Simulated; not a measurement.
Level of theory: DFT PBE, scalar-relativistic, plane waves, PAW. Settings: cutoff 420 eV, Γ-centred meshes spaced at most about 0.3 Å⁻¹, and about 0.25 Å⁻¹ or finer for metals (2π included), Gaussian smearing. Cells run with spin keep no moment; the others have no spin polarisation.

Temperature and zero-point effects are left out.

**Question.** Order these relaxed structures of CsYb₃Ta₂W by energy, lowest first, with the energy over the lowest of them.
A.

Space group P-6m2 (No. 187). a = 5.106 Å, b = 5.106 Å, c = 8.716 Å, α = 90.00°, β = 90.00°, γ = 120.00°
| atom | site | symmetry | x | y | z |
| --- | --- | --- | --- | --- | --- |
| Cs | 1b | -6m2 | 0.0000 | 0.0000 | 0.5000 |
| Yb | 2h | 3m. | 0.3333 | 0.6667 | 0.8199 |
| Yb | 1f | -6m2 | 0.6667 | 0.3333 | 0.5000 |
| Ta | 1a | -6m2 | 0.0000 | 0.0000 | 0.0000 |
| Ta | 1e | -6m2 | 0.6667 | 0.3333 | 0.0000 |
| W | 1d | -6m2 | 0.3333 | 0.6667 | 0.5000 |

B.

Space group R-3m:H (No. 166). a = 6.254 Å, b = 6.254 Å, c = 16.427 Å, α = 90.00°, β = 90.00°, γ = 120.00°
```csv
atom,site,symmetry,x,y,z
Cs,3b,-3m,0.6667,0.3333,0.8333
Yb,9e,.2/m,0.0000,0.5000,0.0000
Ta,6c,3m,0.3333,0.6667,0.8144
W,3a,-3m,0.0000,0.0000,0.0000
```

**Answer.** B (0 meV/atom), A (154 meV/atom). Counting all near atoms (those within 1.25 times the shortest distance at each site; a plus sign parts nearer from farther groups; a slash parts the counts of unlike sites): B has Cs 6+6, Yb 10, Ta 1, W 2; A has Cs 6, Yb 6/1+7, Ta 3+6, W 8. Both come from invented guesses. The lowest form computed isn't among them: it has space group P4/mmm (No. 123), 39.8 Å³/atom and lies 18 meV/atom below the best shown. Even the lowest of the cells shown lies +1.30 eV/atom against the elements.

These runs have no spin–orbit coupling, which can matter for Ta and W. The 4f shell of Yb is treated without a Hubbard U. Cells relaxed within their symmetry can be saddle points. Some structure types and database cells were kept out of the candidates from the start, so a known form may be missing.
